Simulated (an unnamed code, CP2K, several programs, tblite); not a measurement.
Energy against volume for Hg2SeO as one 4-atom ordering (R3m) on the zincblende lattice, at fixed shape and fractional coordinates, computed by several methods (PBE and r2SCAN, where shown, with plane waves in the unnamed code); the cell shown is that of r2SCAN. With free coordinates or axes held, a curve is too stiff, and on another method's shape its minimum isn't the method's own volume. It is trigonal, R3m (No. 160); a = 3.971 Å, c = 20.225 Å in the conventional setting, 23.02 Å³ an atom. O has 4 Hg at 2.20–2.37 Å; Se has 4 Hg at 2.63–2.65 Å; Hg has 3 O at 2.37 Å and 1 Se at 2.65 Å; Hg has 1 O at 2.20 Å and 3 Se at 2.63 Å. These are computed values for a spin-unpolarised cell that may be hypothetical; none is a measurement. Energies count from each curve's lowest point; fits are third-order Birch-Murnaghan.

```
O Se Hg
1.0
     1.98558    1.14638    6.74172
    -1.98558    1.14638    6.74172
     0.00000   -2.29275    6.74172
O Se Hg
1 1 2
Cartesian
  0.0000 0.0000 -0.0088
  0.0000 0.0000 10.2252
  0.0000 0.0000 12.8765
  0.0000 0.0000 2.1886
```

Question: PBE/DZVP (CP2K), on the shape of the cell shown, gives
```csv
V (Å³/atom),E (meV/atom)
20.256,169.20
21.637,63.93
23.019,12.80
24.400,0.00
25.781,14.05
```
What equilibrium volume and bulk modulus follow?

Answer: V₀ = 24.29 Å³ an atom and B₀ = 56 GPa.

Question: GFN1-xTB (tblite), on the shape of the cell shown, as a cluster of 108 atoms at the zone centre, gives
```csv
V (Å³/atom),E (meV/atom)
20.256,8.04
21.637,0.00
23.019,15.21
24.400,47.75
25.781,93.42
```
What equilibrium volume and bulk modulus follow?

Answer: V₀ = 21.36 Å³ an atom and B₀ = 44 GPa.

Question: r2SCAN, on the shape of its own relaxed cell, gives
```tsv
V (Å³/atom)	E (meV/atom)
21.637	19.86
22.328	4.66
23.019	0.00
23.709	4.17
24.400	15.72
```
What equilibrium volume and bulk modulus follow?

Answer: V₀ = 23.02 Å³ an atom and B₀ = 68 GPa.

Question: PBE/SZV (CP2K), on the shape of the cell shown, gives

| V (Å³/atom) | E (meV/atom) |
| --- | --- |
| 20.256 | 313.16 |
| 21.637 | 152.45 |
| 23.019 | 58.27 |
| 24.400 | 11.99 |
| 25.781 | 0.00 |

What equilibrium volume and bulk modulus follow?

Answer: V₀ = 25.68 Å³ an atom and B₀ = 55 GPa. The lowest point lies at an end of the range, so the fit is barely bracketed.

light PBE (260 eV and a coarse mesh), on the shape of the cell shown:

| V (Å³/atom) | E (meV/atom) |
| --- | --- |
| 21.177 | 74.39 |
| 22.098 | 31.41 |
| 23.019 | 10.83 |
| 23.939 | 6.91 |
| 24.860 | 0.00 |
| 25.781 | 2.51 |

The points scatter about the fit by more than 0.3 meV an atom, since at so low a cutoff the number of plane waves jumps with the volume, so no fit is quoted.

Wall time of the runs, where recorded: PBE single point in the unnamed code (6 runs, 4 atoms), 1.3 to 1.9 s each on 2 threads; r2SCAN single point in the unnamed code (5 runs, 4 atoms), 13 to 14 s each on 2 threads. They ran on Arm Neoverse V1. The hosts were shared, and the unnamed code was a development build.
